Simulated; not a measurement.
## Formation energy of CdI2-type IrO₂

Level of theory: DFT, PBE, scalar-relativistic, collinear spin; plane waves to 420 eV with PAW datasets, Γ-centred 12×12×8 mesh, 0.05 eV Gaussian smearing; PAW files: the program's generated set soft_2.

This is a trial structure; measured cells of the compound in the Crystallography Open Database are in space group P42/mnm.

Symmetry: P-3m1, No. 164, trigonal system. The conventional cell has a = 3.148 Å, b = 3.148 Å, c = 5.153 Å, α = 90.00°, β = 90.00°, γ = 120.00°. Ir (site symmetry -3m) is surrounded by 6 O at 2.02 Å. O (site symmetry 3m) is surrounded by 3 Ir at 2.02 Å. (Shells end 15 % past the nearest neighbour.)

The elements were computed in their standard states (gases as isolated molecules) with the same datasets, cutoff and functional. Total energies depend on the potentials used, so only differences within one code and one set of settings carry meaning.

Energy of the relaxed cell (3 atoms, smearing extrapolated to zero): -13066.903 eV. Elements, in eV/atom: Ir -11935.311, O -564.968.

Question: What is the formation energy?

Answer: [-13066.903 − (1 × -11935.311 + 2 × -564.968)] / 3 = -0.55 eV/atom, or -53 kJ per mole of atoms.

The value is for 0 K, without zero-point energy and without any correction for the binding of gas molecules. Uncorrected semilocal values for oxides, chalcogenides and halides often miss by tenths of an eV an atom. A negative value shows stability against the elements alone, not against other compounds or structures.

Scalar-relativistic only: spin–orbit splittings of the heavy atoms' levels are missing. The run wasn't fully tested for a lower electronic state. So small a moment in a metal hangs on mesh and smearing, and semilocal functionals can overstate it, so the real crystal may have none. Site moments are of spin, integrated over atomic spheres. The structure is built of weakly bound layers, and this functional has no dispersion term, so their spacing and all that hangs on it (volume, the soft elastic constants, low modes, dielectric constants) are poorly given.

Run time: the run behind this (3 atoms in its input, 2 SCF iterations) needed 35 s on 2 threads of Arm Neoverse V2, with a peak memory of 0.69 GiB. Command: `dft run input.yaml --threads 2 --pin off --max-ram 2662MiB --backend cpu --events-out ev --progress --plain --runs-dir out`. The host was shared, so the time is rough. The program was a development build.
